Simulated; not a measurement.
Relaxed sheet of SiTe₂ (a trial structure of the 1H type):

```yaml
crystal:
  lattice:
    - [3.52870, 0.00000, 0.00000]
    - [-1.76435, 3.05594, 0.00000]
    - [0.00000, 0.00000, 32.00000]
  periodic: [true, true, false]
  atoms:
    - { symbol: Si, position: [0.00000, 0.00000, 0.50000] }
    - { symbol: Te, position: [0.33333, 0.66667, 0.55933] }
    - { symbol: Te, position: [0.33333, 0.66667, 0.44067] }
```

All numbers below come from DFT PBE+D3(BJ), scalar-relativistic, plane waves, PAW. Plane waves to 420 eV, a k mesh through Γ of 12×12×1 on the computed 3-atom cell and Gaussian smearing (0.10 eV); no spin polarisation. The sheet is isolated along c (Coulomb cut-off).

Atoms relax at each strain; stress is positive in compression. Unstrained: gap none (metal or semimetal), thickness 3.797 Å.

Question: How does it respond to strain along x (y held) of -2, +2, +5 %?

Answer:
```csv
strain (%),ΔE (meV/cell),σxx (N/m),σyy (N/m),gap,thickness (Å)
-2,-0.2,0.54,1.24,none (metal or semimetal),3.820
+2,2.8,-0.79,-0.97,none (metal or semimetal),3.780
+5,30.6,-2.07,-1.66,none (metal or semimetal),3.745
```

Spin-orbit coupling is left out, which matters for the bands of heavy elements.

Wall time of the runs with 3 atoms in the input, where recorded: PBE+D3(BJ) cell relaxation, 59 s; PBE+D3(BJ) relaxation (3 runs), 2.2 to 2.9 min each. They ran on one thread of Arm Neoverse V2. Each time covers all that its run computed. The hosts were shared, so the times are rough. The program was a development build.
